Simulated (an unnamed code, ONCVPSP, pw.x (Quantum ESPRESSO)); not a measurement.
From atom to crystal: ONCV potential for P (Z = 15)

```json
{
  "Element": "P",
  "Generator": "ONCVPSP 4.0.1.1 (patched build)",
  "Type": "optimised norm-conserving Vanderbilt (ONCV)",
  "Functional": "PBEsol",
  "Relativity": "scalar-relativistic",
  "Frozen core": "[Ne]",
  "Valence charge": "5",
  "Reference configuration": "3s2 3p3",
  "Partial waves": "3s: rc 1.70 bohr, ncon 4, nbas 7, qcut 3 1/bohr, 2 projectors, debl 1.3 Ha; 3p: rc 1.70 bohr, ncon 3, nbas 8, qcut 4.1 1/bohr, 2 projectors, debl 2.1 Ha",
  "Local potential": "polynomial inside 1.40 bohr (lpopt 5, dvloc0 0 Ha)",
  "Core correction": "polynomial model core, fcfact 0.55"
}
```

Atomic tests: cutoffs needed: 34 Ha and 42 Ha (the cutoffs (Ha) at which the residual kinetic energy of the hardest occupied pseudo-wave falls to 1 and 0.1 mHa per electron); ghost test: no bound ghost flagged; GHOST(+) flagged for s at 174.1 eV; largest excitation error: +57 meV (all-electron minus pseudo) for 3s2 3p0, out of 4 test configurations.

Crystal test: bcc P in pw.x 7.5, no spin, 15³ k-points, Fermi–Dirac smearing 0.01 Ry, cutoffs 100/400 Ry. The reference is all-electron LAPW (unnamed code) with the same functional, mesh and smearing; V0 and B0 come from Birch–Murnaghan fits to the pressures at five volumes. Errors are pseudo minus all-electron; Δ is the rms difference of the E(V) curves that follow from these fits, minima aligned, over ±6 % about the mean V0. Mesh and smearing are coarse, so the numbers serve the comparison and aren't converged zero-temperature values; the lattice is a test structure that the element need not adopt.

```csv
V (Å³/atom),P all-electron (GPa),P pseudo (GPa)
13.108,4.85,11.35
13.453,1.72,7.69
13.798,-1.04,4.45
14.143,-3.49,1.56
14.488,-5.66,-1.02
```

All-electron: a0 = 3.012 Å (V0 = 13.66 Å³/atom), B0 = 108.0 GPa.

Pseudopotential: mean pressure error (GPa): +5.53; a0 (Å): 3.061; a0 error (%): +1.64; B0 error (%): -1.9; Δ (meV/atom): 16.0. This is a poor potential for the solid.

At the middle volume, how do free energy and pressure move when the wave cutoff is lowered (ecutrho kept at four times it)?

```csv
cutoff (Ry),shift of F (meV/atom),shift of P (GPa)
45,+147.4,-0.21
60,+95.4,-2.80
80,+10.6,-1.03
```

The run at the middle volume (120 k-points, 6 iterations) took about 18 s on one core of a shared host (Neoverse-N1, 64 threads, 124 GiB, load 53).
